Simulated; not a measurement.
Theory: DFT PBE, scalar-relativistic, plane waves, PAW. All cells share a 420 eV cutoff and Γ-centred k meshes spaced at most about 0.3 Å⁻¹ (about 0.25 or finer for metals, 2π included). No spin polarisation.

These are static total energies at zero pressure.

Two relaxed structures of WS:

A.

```xyz
2
Lattice="3.0079 0.0000 0.0000 0.0000 3.0079 0.0000 0.0000 0.0000 3.0079" Properties=species:S:1:pos:R:3 pbc="T T T"
W     1.5039    1.5039    1.5039
S     0.0000    0.0000    0.0000
```

B.

```xyz
4
Lattice="4.0495 0.0000 0.0000 0.0000 4.4802 0.0000 0.0000 0.0000 3.1915" Properties=species:S:1:pos:R:3 pbc="T T T"
W     0.0000    0.0000    1.3263
W     2.0248    2.2401    1.8652
S     0.0000    2.2401    0.4335
S     2.0248    0.0000    2.7580
```

**Question.** Which is lower in energy, and by how much?

**Answer.** A is lower, by 20 meV/atom. A has the caesium chloride type, space group Pm-3m (No. 221), 13.6 Å³/atom and no gap on its mesh; B has space group Pmmn (No. 59), 14.5 Å³/atom and no gap. Counting S atoms around W (those within 1.25 times the shortest such distance or 1.15 times the sum of covalent radii), A has W 8 and B has W 6. The denser one is the lower, and pressure would at first widen the difference. Even the lower one lies +0.22 eV/atom against the reference forms of the elements (uncorrected), so neither is stable at this level. Both come from invented guesses. The lowest form computed isn't among them: it has space group R3m (No. 160), 16.1 Å³/atom and lies 0.43 eV/atom below the best shown.

For metals, differences of a few meV/atom aren't resolved. Spin–orbit coupling, which can matter for W, is left out. Cells relaxed within their symmetry can be saddle points. Some candidate types were left out of the draw beforehand, so a known form may be missing.
